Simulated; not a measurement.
**ErSbRh₃: competing structures**

The calculation used DFT PBE, scalar-relativistic, plane waves, PAW, and for the lanthanide a 4f-in-core norm-conserving potential. All cells share a 770 eV cutoff and Γ-centred k meshes spaced at most about 0.3 Å⁻¹ (about 0.25 or finer for metals, 2π included). No spin polarisation.

Energies over the elements count from the elements' standard structures at the same level, with no fitted energy shifts.

Temperature and zero-point effects are left out. Larger cells and other orderings weren't all tried, so the list isn't exhaustive. These runs have no spin–orbit coupling, which can matter for Sb.

Invented guesses were relaxed alike, and ends that match in structure were merged. ΔE counts from the first row. Coordination counts Er or Rh atoms around Sb (for each partner element, those within 1.25 times its shortest distance or 1.15 times the sum of covalent radii, where it is the nearest in units of that sum or under 1.3; a plus sign parts groups by distance over the sum of covalent radii; the shortest distance is added where it exceeds 1.18 times the sum of covalent radii). The ends were matched against large subsets of the Crystallography Open Database and the Materials Project, so a missing match doesn't prove that a structure is unreported.

| # | reached from | type and space group | atoms | Å³/atom | coordination | ΔE (meV/atom) | gap on mesh (eV) | in databases |
| --- | --- | --- | --- | --- | --- | --- | --- | --- |
| 1 | Mn3GaN type (Pm-3m) | antiperovskite, Pm-3m (No. 221) | 5 | 22.3 | Sb 6+8 | 0 | 0.00 | no match |
| 2 | random cell | P4/mmm (No. 123) | 5 | 26.8 | Sb 4+4 | 497 | 0.00 | no match |
| 3 | random cell | antiperovskite, Pm-3m (No. 221) | 5 | 22.4 | Sb 20 from 3.4 Å | 716 | 0.00 | no match |

The lowest: Space group Pm-3m (No. 221), cubic, a = 4.810 Å. Er is surrounded by 12 Rh at 3.40 Å; Sb has 6 Rh at 2.41 Å and 8 Er at 4.17 Å; Rh has 2 Sb at 2.41 Å, 4 Er at 3.40 Å and 8 Rh at 3.40 Å. Its energy over the elements is +0.15 eV/atom. It can't be a ground state, since the elements alone are lower. An observed structure of this formula, if there is one, may be missing.

```
Er Sb Rh
1.0
     4.81010    0.00000    0.00000
     0.00000    4.81010    0.00000
     0.00000    0.00000    4.81010
Er Sb Rh
1 1 3
Direct
  0.00000 0.00000 0.00000
  0.50000 0.50000 0.50000
  0.00000 0.50000 0.50000
  0.50000 0.00000 0.50000
  0.50000 0.50000 0.00000
```

The second: Space group P4/mmm (No. 123), tetragonal, a = 5.199 Å, c = 4.949 Å. Er is surrounded by 6 Rh at 2.47–2.60 Å; around Sb lie 4 Rh at 2.60 Å and 4 Er at 3.68 Å; Rh on a site of symmetry mmm is surrounded by 2 Er at 2.60 Å and 2 Sb at 2.60 Å; around Rh on a site of symmetry 4/mmm lie 2 Er at 2.47 Å. Counting Er or Rh atoms around Sb, the first has Sb 6+8 and the second has Sb 4+4. Cells relaxed within their symmetry can be saddle points.

```cif
data_structure
_symmetry_space_group_name_H-M 'P 1'
_symmetry_Int_Tables_number 1
_cell_length_a 5.1987
_cell_length_b 5.1987
_cell_length_c 4.9492
_cell_angle_alpha 90.000
_cell_angle_beta 90.000
_cell_angle_gamma 90.000
_cell_volume 133.76
loop_
_atom_site_label
_atom_site_type_symbol
_atom_site_fract_x
_atom_site_fract_y
_atom_site_fract_z
_atom_site_occupancy
Er1 Er 0.00000 0.00000 0.00000 1
Sb1 Sb 0.50000 0.50000 0.00000 1
Rh1 Rh 0.00000 0.50000 0.00000 1
Rh2 Rh 0.50000 0.00000 0.00000 1
Rh3 Rh 0.00000 0.00000 0.50000 1
```

Some candidate types were left out of the draw beforehand, so a known form may be missing.

The lanthanide is trivalent by construction, without f bands, f moments or other valences. The reference runs of the other elements, and any phases without the lanthanide, used 420 eV, which shifts energies against them by under 10 meV/atom. The lanthanide's reference is the lowest of its hcp, dhcp and fcc cells.
